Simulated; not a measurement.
# zincblende-structured ThP

The computed numbers are results of PBE, scalar-relativistic (no spin polarisation) in a plane-wave PAW code at 420 eV, Γ-centred 10×10×10 mesh, 0.05 eV Gaussian smearing; PAW files: the program's generated set soft_2.

Space group F-43m (No. 216). a = 6.438 Å, b = 6.438 Å, c = 6.438 Å, α = 90.00°, β = 90.00°, γ = 90.00°
| atom | site | symmetry | x | y | z |
| --- | --- | --- | --- | --- | --- |
| Th | 4a | -43m | 0.0000 | 0.0000 | 0.0000 |
| P | 4d | -43m | 0.2500 | 0.2500 | 0.7500 |

The start was a prototype's sites filled with these elements. The Crystallography Open Database lists the compound in space group Fm-3m (rock salt), so this is a trial structure.

The cell above was scaled in volume, its shape and atoms being fixed by the lattice's symmetry. Energies are counted from the cell above.

The cell is relaxed to zero pressure at this level.

```csv
V (Å³/atom),ΔE (meV/atom),P (GPa)
31.52,23.3,4.3
32.02,12.0,3.0
32.69,2.9,1.4
33.35,0.0,0.0
34.02,2.8,-1.3
34.69,10.7,-2.5
35.69,31.1,-4.0
36.69,60.6,-5.4
```

Problem. What do the points give for the equilibrium volume, the bulk modulus and its pressure derivative (third-order Birch–Murnaghan)?

Solution. V0 = 33.35 Å³/atom, B0 = 68 GPa, B0′ = 4.0.

B0·V0 = 67.9 GPa × 33.35 Å³ = 14.13 eV/atom sets the scale: near the minimum ΔE ≈ ½ B0 V0 x², with x = V/V0 − 1, and a pressure of 0.7 GPa squeezes the volume by about 1 %. At the ends of the curve: x = −5.5 % predicts 21.2 meV/atom and the run gives 23.3; x = +10.0 % predicts 71.0 meV/atom and the run gives 60.6. The curve is steeper than the parabola on the compressed side and flatter on the expanded side: the bulk modulus rises with pressure.

These numbers lack spin–orbit coupling. The cell is a metal with an odd number of electrons, and spin polarisation wasn't tried.

Run times: 8 of the runs behind this (PBE single point; inputs of 2 atoms) needed 2.4 to 20 s of wall time each (median 2.9 s), on 2 threads of Arm Neoverse V1. Launch command: `dft run input.yaml --threads 2 --pin off --max-ram 3072MiB --backend cpu --events-out ev --progress --plain --runs-dir out`. The hosts were shared with other jobs. The program was a development build.
